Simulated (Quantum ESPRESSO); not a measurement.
Input of a Quantum ESPRESSO 7.5 run:

The input pw.in:

```
&CONTROL
  calculation = 'scf'
  prefix = 'pwscf'
  outdir = './tmp'
  pseudo_dir = './pseudo'
  tprnfor = .true.
  tstress = .true.
  disk_io = 'nowf'
/
&SYSTEM
  ibrav = 0
  nat = 2
  ntyp = 2
  ecutwfc = 60
  ecutrho = 440
  nbnd = 19
  input_dft = 'pbesol'
  occupations = 'smearing'
  smearing = 'fd'
  degauss = 0.00367493
/
&ELECTRONS
  conv_thr = 4d-10
  electron_maxstep = 120
  mixing_beta = 0.3
/
ATOMIC_SPECIES
Mo    95.9500 Mo_ONCV_PBE-1.0.oncvpsp.upf
P     30.9738 P.pbe-n-rrkjus_psl.1.0.0.UPF
CELL_PARAMETERS bohr
   0.0000000000    4.6784516585    4.6784516585
   4.6784516585    0.0000000000    4.6784516585
   4.6784516585    4.6784516585    0.0000000000
ATOMIC_POSITIONS bohr
Mo     4.6784516585    4.6784516585    4.6784516585
P      0.0000000000    0.0000000000    0.0000000000
K_POINTS automatic
9 9 9 0 0 0
HUBBARD {ortho-atomic}
U Mo-4d 4.0
```

Potentials or basis: SSSP 1.3 efficiency PBE.

Run with:

```bash
$ OMP_NUM_THREADS=1 pw.x -in pw.in > pw.out
```

(1) Predict the pressure.

(2) Estimate the band gap on the k mesh.

Results:

(1) -5.9 GPa.

(2) none (metal or under the smearing width).

Caveat: the potentials were made for another functional, which shifts forces and pressure; U without spin polarisation on a metal has little footing; the U is typed as a test and isn't derived for this compound.

Timing: the PBEsol+U single point behind this (2 atoms in its input) needed 34 s of wall time on one thread of Arm Neoverse V1. The host was shared with other jobs.
